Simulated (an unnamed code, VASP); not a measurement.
BPH in VASP and in the unnamed code

```
B P H
1.0
     3.20598    0.00000    0.00000
    -1.60299    2.77646    0.00000
     0.00000    0.00000   15.50000
B P H
1 1 1
Cartesian
  0.0000 1.8510 4.0000
  1.6030 0.9255 4.0000
  0.0000 3.7020 5.4987
```

Alike in both runs: functional PBE; dispersion D3(BJ); k mesh 9 × 9 × 1; occupations gaussian, width 0.05 eV; collinear spin.

The unnamed code relaxed the structure, and its values are those at the end. VASP's run is a single point on that final structure, the one shown.

|  | VASP | unnamed code |
| --- | --- | --- |
| version | VASP 6.6.1 | unnamed code |
| potentials or method | VASP PAW PBE potentials, release 64 (B, P, H) | scalar-relativistic, plane waves, PAW |
| plane-wave cutoff (eV) | 520 | 420 |
| valence electrons in the cell | 9 | 9 |

```csv
,VASP,unnamed code,unnamed code less VASP
gap on the k mesh at the Fermi level (eV),0.43,0.43,-0.003
least direct gap on the mesh (eV),0.92,0.91,-0.004
rms of the force components (eV/Å),0.938,0.932,-0.0065
net moment per atom (μB),0.33,0.33,0.000
size of the moment on the site where the two differ most (μB),0.34,0.27,-0.069
```

Site moments also hang on the region over which each program counts them. The functional is the same, so the differences come from potentials, cutoffs and numerics.
